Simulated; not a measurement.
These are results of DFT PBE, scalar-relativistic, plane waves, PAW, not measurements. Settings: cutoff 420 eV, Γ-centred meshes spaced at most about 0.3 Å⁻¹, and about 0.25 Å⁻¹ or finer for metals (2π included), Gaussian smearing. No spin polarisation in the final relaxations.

All energies are static (0 K, no zero-point motion). All come from trial cells, and lower structures may exist.

Question: Order these relaxed structures of ZrTi2N3 by energy, lowest first, with the energy over the lowest of them.
A.

```
Zr Ti N
1.0
     3.09160    0.00000    0.00000
    -1.54580    2.67740    0.00000
     0.00000    0.00000    7.56348
Zr Ti N
1 2 3
Direct
  0.00000 0.00000 0.00000
  0.33333 0.66667 0.65861
  0.66667 0.33333 0.34139
  0.66667 0.33333 0.81716
  0.00000 0.00000 0.50000
  0.33333 0.66667 0.18284
```

B.

```
Zr Ti N
1.0
     3.02977    0.00000    0.00000
    -1.51489    2.62386    0.00000
     0.00000    0.00000   15.77644
Zr Ti N
2 4 6
Cartesian
  0.0000 1.7492 3.9441
  1.5149 0.8746 11.8323
  0.0000 1.7492 14.5091
  0.0000 1.7492 9.1556
  1.5149 0.8746 1.2673
  1.5149 0.8746 6.6209
  0.0000 0.0000 13.2438
  0.0000 0.0000 2.5326
  0.0000 0.0000 7.8882
  0.0000 0.0000 0.0000
  0.0000 0.0000 5.3556
  0.0000 0.0000 10.4208
```

Answer: A (0 meV/atom), B (101 meV/atom). Forms: A Zr and Ti ordered on rock salt sites, P-3m1; B P6_3/mmc. Counting N atoms around Ti and Zr (those within 1.25 times the shortest such distance or 1.15 times the sum of covalent radii): A has Zr 6, Ti 6; B has Zr 6, Ti 6.

With atoms moved at random, P-3m1 came back. Other cells relaxed within their symmetry can be saddle points. Some types were kept out of the candidates beforehand, so the set may lack a known form.

Run times: of two of the runs behind this (PBE cell relaxation; inputs of 6 to 12 atoms), the shorter took 90 s of wall time and the longer 2 min, on one thread of Intel Xeon Platinum 8375C (Ice Lake). Launch command: `dft run input.yaml --threads 1 --pin off --max-ram 2560MiB --backend cpu --events-out ev --progress --plain --runs-dir out`. The hosts were shared, so the times are rough. The program was a development build.
